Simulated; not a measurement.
# As (hcp type): a single-point run

The task is a single-point run on As (hcp type). The structure is shown as the input types it.

Computed with an electronic-structure code (Kohn-Sham DFT, with the functional, basis and potentials that each input names (as first typed), unless a step's input says otherwise).

1 further run of the same task is left out (it didn't finish). Runs told in other sessions of the task aren't counted.

### 1 The starting structure

The structure is monoclinic, space group C2/m (No. 12). The conventional cell has a = 5.202 Å, b = 3.003 Å, c = 4.865 Å, α = 90.00°, β = 90.00°, γ = 90.00°. Around As (site symmetry m) lie 1 As at 1.73 Å.

Coordinates:

```
CELL_PARAMETERS angstrom
3.00317 0.00000 0.00000
-1.50158 2.60082 0.00000
0.00000 0.00000 4.86513
ATOMIC_POSITIONS crystal
As 0.19333 0.59667 0.14500
As 0.80667 0.40333 0.85500
```

### 2 The run

Contents of input.yaml:

```yaml
crystal:
  lattice:
    - [3.00316585, 0.0, 0.0]
    - [-1.501582925, 2.6008179178, 0.0]
    - [0.0, 0.0, 4.8651286769]
  atoms:
    - { symbol: As, position: [0.1933333333, 0.5966666667, 0.145] }
    - { symbol: As, position: [0.8066666667, 0.4033333333, 0.855] }
kpoints:
  mp_grid: { grid: [11, 11, 6] }
scf:
  occupations: { method: fermi_dirac, width: 0.05 }
  max_iter: 80
hamiltonian:
  xc: lda
  pseudopotentials: { kind: paw }
  hubbard: { sites: [{ species: As, l: p, u_eff: 40.0 }] }
output:
  forces: true
  stress: true
  eigenvalues: true
  populations: true
```

The run is started by

```sh
$ dft run input.yaml --threads 1 --pin off --max-ram 2048MiB --backend cpu --events-out ev --progress --plain --runs-dir out
```

What happens when this is run?

This run ends as converged. It gives a pressure of 125 GPa and a largest force of 24.4 eV/Å, which is large; a structure far from rest gives such values too, whatever the setting.

The suspect setting: hamiltonian.hubbard.sites is [{species: As, l: p, u_eff: 40.0}]. The U is far outside the few eV that correlated shells need; it reshapes the shell's occupations.

To check: delete hamiltonian.hubbard.sites.

Of two timed runs behind this (inputs of 2 atoms), the shorter took 4.5 s of wall time and the longer 16 s, on one thread of Intel Xeon 6975P-C (Granite Rapids). The hosts were shared, and the program was a development build.
